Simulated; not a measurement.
The elements of this relaxed trial crystal are hidden behind letters.

```
lattice vectors (Å)
   2.8636    0.0000    0.0000
   0.0000    2.8636    0.0000
   0.0000    0.0000   11.0003
fractional positions
X 0.0000 0.0000 0.7438
X 0.0000 0.0000 0.2562
X 0.0000 0.0000 0.5000
Z 0.5000 0.5000 0.8638
Z 0.5000 0.5000 0.1362
Z 0.5000 0.5000 0.3782
Z 0.5000 0.5000 0.6218
Q 0.0000 0.0000 0.0000
```

Theory: DFT PBE, scalar-relativistic, plane waves, PAW. Settings of the last relaxation (8-atom cell): 420 eV, 14×14×4 k points, Gaussian smearing of 0.10 eV, collinear spin.

* Space group: P4/mmm (No. 123)
* Conventional cell: a = 2.864 Å, c = 11.000 Å
* Volume per atom: 11.28 Å³
* Density: 7.18 g/cm³
* Energy over the elements: −0.44 eV/atom
* Gap on the 14×14×4 mesh of the 8-atom cell: 0 eV (a metal)
* Net moment per atom: 0.14 μB

Energies are uncorrected and count from the elements' standard states at the same level.

**Question.** X is a d-block element of period 4, Z is a p-block element of period 3 and Q is a d-block element of period 5. Which elements are they?

**Answer.** X = Co, Z = Si, Q = Ru, so the formula is Co3Si4Ru. Density times volume gives a mean mass of 7.18 × 11.28/1.6605 = 48.8 u per atom, and this set has 48.8 u. Around Co on a site of symmetry 4mm lie 8 Si at 2.42–2.43 Å, 1 Co at 2.68 Å, 1 Ru at 2.82 Å and 4 Co at 2.86 Å; Si on its first site has 4 Co at 2.42 Å, 4 Ru at 2.52 Å, 1 Si at 2.66 Å and 5 Si at 2.86–3.00 Å; Ru is surrounded by 8 Si at 2.52 Å, 2 Co at 2.82 Å and 4 Ru at 2.86 Å; 2 more sites not described. Other sets within the hints have nearly the same mass, so mass alone doesn't settle it; this one was computed.

The magnetic state reached may not be the lowest. Symmetry constrained the relaxation, so the result can be a saddle point.

Wall-clock times with 8 atoms in the input, where recorded: PBE single point, 36 s; PBE cell relaxation (2 runs), 4.2 to 7.2 min each. They ran on one thread of Arm Neoverse V2. Launch command: `dft run input.yaml --threads 1 --pin off --max-ram 2560MiB --backend cpu --events-out ev --progress --plain --runs-dir out`. This isn't a like-for-like benchmark. The hosts were shared, so the times are rough. The program was a development build.
